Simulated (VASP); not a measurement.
Set up this calculation in VASP 6.6.1, as the native input.

| Quantity | Value |
| --- | --- |
| Task | single point |
| Functional | PBE |
| Potentials or basis | VASP PAW PBE potentials, release 64 (Si, N) |
| Cutoff | 520 eV |
| k mesh | 6 × 6 × 5 |
| Occupations | tetrahedron |
| Spin | no spin polarisation |
| Dipole correction | no |
| Further INCAR settings | ALGO = Fast; EDIFF = 1e-06; NBANDS = 14 |

The structure of Si2N lies in POSCAR:

```
Si2N
1.0
    3.3986730000      0.0000000000      0.0000000000
   -1.6993370000      2.9433380000      0.0000000000
    0.0000000000      0.0000000000      3.5885750000
Si N
2 1
Direct
    0.3333000000      0.6667000000      0.5000000000
    0.6666000000      0.3333000000      0.5000000000
    0.0000000000      0.0000000000      0.0000000000
```

The cell was built by a generator and needn't be a form met in nature.

These files were run (other wordings do the same):

INCAR

```
  ALGO = Fast
  EDIFF = 1E-6
  ENCUT = 520
  GGA = PE
  ISIF = 2
  ISMEAR = -5
  LASPH = True
  LCHARG = True
  LELF = True
  LREAL = False
  LVHAR = True
  LWAVE = False
  NBANDS = 14
  NELM = 100
  PREC = Accurate
  SIGMA = 0.1
```

KPOINTS

```
k-points
0
Gamma
  6 6 5
```

Potentials or basis: VASP PAW PBE potentials, release 64 (Si, N).

The run is started by

```console
$ cat potpaw_PBE.64/Si/POTCAR potpaw_PBE.64/N/POTCAR > POTCAR
$ mpirun -np 1 vasp_std > vasp.out
```

Results of the run:

```
Pressure               : 55.3 GPa
Largest force          : 0.055 eV/Å
Band gap on the k mesh : none (metal or under the smearing width)
```

Caveat: the pressure on the cell as given is tens of GPa; tetrahedron occupations give inexact forces and stress in metals.

Wall time 32 s on 1 thread of Intel(R) Xeon(R) Platinum 8488C (Sapphire Rapids) (shared host), peak memory 0.15 GiB.
